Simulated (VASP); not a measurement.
Write the native input for VASP 6.6.1 that does the following.

| Quantity | Value |
| --- | --- |
| Task | single point |
| Functional | PBE |
| Potentials or basis | VASP PAW PBE potentials, release 64 (Al, As) |
| Cutoff | 520 eV |
| k mesh | 8 × 8 × 8 |
| Occupations | fermi-dirac, width 0.02 eV |
| Spin | no spin polarisation |
| Dipole correction | no |
| Further INCAR settings | ALGO = Fast; EDIFF = 1e-06; NBANDS = 11 |

The structure of AlAs lies in POSCAR:

```
AlAs
1.0
   -0.0654845283      2.7734401095      2.7734401095
    2.7734401095     -0.0654845283      2.7734401095
    2.7734401095      2.7734401095     -0.0654845283
Al As
1 1
Direct
   -0.0019277984     -0.0019277984     -0.0019277984
    0.2519277984      0.2519277984      0.2519277984
```

The cell was built by a generator and needn't be a form met in nature.

The cell isn't the ideal one: shear_111 strain -3.5%.

These files were run (other wordings do the same):

INCAR

```
SYSTEM = AlAs
PREC = Accurate
ENCUT = 520
EDIFF = 1E-6
ISMEAR = -1
SIGMA = 0.02
LREAL = .False.
LASPH = .True.
NELM = 100
ALGO = Fast
ISIF = 2
LWAVE = .False.
LCHARG = .False.
GGA = PE
NBANDS = 11
```

KPOINTS

```
regular mesh
0
Gamma
  8 8 8
  0 0 0
```

Potentials or basis: VASP PAW PBE potentials, release 64 (Al, As).

Command:

```bash
$ cat potpaw_PBE.64/Al/POTCAR potpaw_PBE.64/As/POTCAR > POTCAR
$ mpirun -np 1 vasp_std > vasp.out
```

Results of the run:

The pressure is 4.9 GPa. The largest force is 0.027 eV/Å and the band gap on the k mesh is 1.15 eV, indirect (least direct gap 2.01 eV).

Wall time 13 s on 1 thread of Intel(R) Xeon(R) 6975P-C (Granite Rapids), on a shared host, peak memory 0.18 GiB.
